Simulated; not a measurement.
TlI (F-43m) at 2 levels of theory

One geometry, relaxed with PBE; plane waves with PAW potentials, scalar-relativistic. No spin polarisation. Gaps are the least over mesh and band path; pressure is positive in compression.

```cif
data_structure
_symmetry_space_group_name_H-M 'F-43m'
_symmetry_Int_Tables_number 216
_cell_length_a 7.9454
_cell_length_b 7.9454
_cell_length_c 7.9454
_cell_angle_alpha 90.000
_cell_angle_beta 90.000
_cell_angle_gamma 90.000
_cell_volume 501.58
loop_
_atom_site_label
_atom_site_type_symbol
_atom_site_symmetry_multiplicity
_atom_site_Wyckoff_symbol
_atom_site_fract_x
_atom_site_fract_y
_atom_site_fract_z
_atom_site_occupancy
Tl1 Tl 4 a 0.00000 0.00000 0.00000 1
I1 I 4 c 0.25000 0.25000 0.25000 1
```

```json
{"level": "PBE", "cutoff (eV)": "420", "k mesh": "6×6×6", "gap (eV)": "2.66", "pressure (GPa)": "0.0"}
```

What comes out on the same cell with r2SCAN?

```json
{"level": "r2SCAN", "cutoff (eV)": "500", "k mesh": "6×6×6", "gap (eV)": "3.00", "pressure (GPa)": "-0.2"}
```

Spin-orbit coupling matters for the bands of heavy elements and is left out.

Another cell of TlI relaxed alike, in P-6m2, lies 50 meV/atom lower, so this cell isn't the stable form at this level.

It was reached by relaxing an invented guess, and it needn't be the stable form of this composition.

Wall times with 2 atoms in the input, where recorded: PBE cell relaxation (2 runs), 9 to 14 s each; PBE single point, 24 s; r2SCAN single point, 39 s. They ran on one thread of Arm Neoverse V2. Each time covers all that its run computed. The hosts were shared, so the times are rough. The program was a development build.
